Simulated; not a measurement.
## Zn started on a Si site next to an O vacancy in rutile SiO2, 71 atoms, charge +1

All numbers come from an electronic-structure code (PAW, plane waves, no spin–orbit coupling) at the single k point (¼, ¼, ¼) without its symmetry partners. The atoms were relaxed with PBEsol in a fixed cell; other functionals are single points on those atoms unless said otherwise. The valence top and gap of the host come from its small cell on a dense mesh, with the band extrema sought between the mesh points, lined up by the mean potential, PBEsol gap 5.35 eV, r²SCAN gap 6.36 eV. The charge correction uses an assumed dielectric constant of 11.

Cell: a = 8.389 Å, b = 8.389 Å, c = 8.036 Å, α = 90.00°, β = 90.00°, γ = 90.00°.

Nearest atoms after relaxation, from the placed atom (for vacancies from the middle of the vacant sites): O at 1.89 Å, O at 1.92 Å, O at 1.92 Å, O at 1.93 Å, O at 1.93 Å, Si at 2.65 Å, Si at 2.81 Å, O at 3.14 Å.

Chemical potentials μ are those of reference phases of the elements at zero temperature by the same functional (the usual solids, diamond for C, grey Sn, and the molecules H2, N2, O2, F2, Cl2, Br2 and S8).

| functional | E(defect) − E(host) − Σ nμ + q·E_VBM (eV) | monopole (eV) | alignment (eV) | formation energy at E_F = VBM (eV) | moment (μB) | wall time, shared host |
| --- | --- | --- | --- | --- | --- | --- |
| PBEsol | 9.26 | 0.22 | -0.28 | 9.20 | 1.0 | 98 s on 7 threads of Neoverse-V2 (relaxation) |
| r²SCAN | 9.15 | 0.22 | -0.27 | 9.10 | 1.0 | 76 s on 7 threads of Neoverse-V2 |

r²SCAN one-electron levels near the gap (the ten most localised at most), from the host's valence top, not corrected for the charge's images:

| level (eV) | spin | filling | atoms sharing it | element of the atom with most weight |
| --- | --- | --- | --- | --- |
| -0.23 | down | 1.00 | 10.4 | Zn |
| -0.21 | up | 1.00 | 43.2 | spread |
| -0.06 | down | 0.00 | 32.9 | spread |
| 3.80 | up | 0.00 | 9.2 | Si |
| 3.81 | down | 0.00 | 9.2 | Si |

The charge may sit partly in a band of the host, at the cell's one k point and not at the band edge; then the formation energy is too high and the charge correction doesn't apply as it stands.

PBEsol tends to spread a hole over several anions where a hybrid would trap it on one, and single points on PBEsol atoms lack that distortion.

All elements are taken at their own reference at once; growth conditions shift these energies, within the limits that competing phases set.

One k point and a cell of this size can leave errors of several tenths of an eV in such numbers.
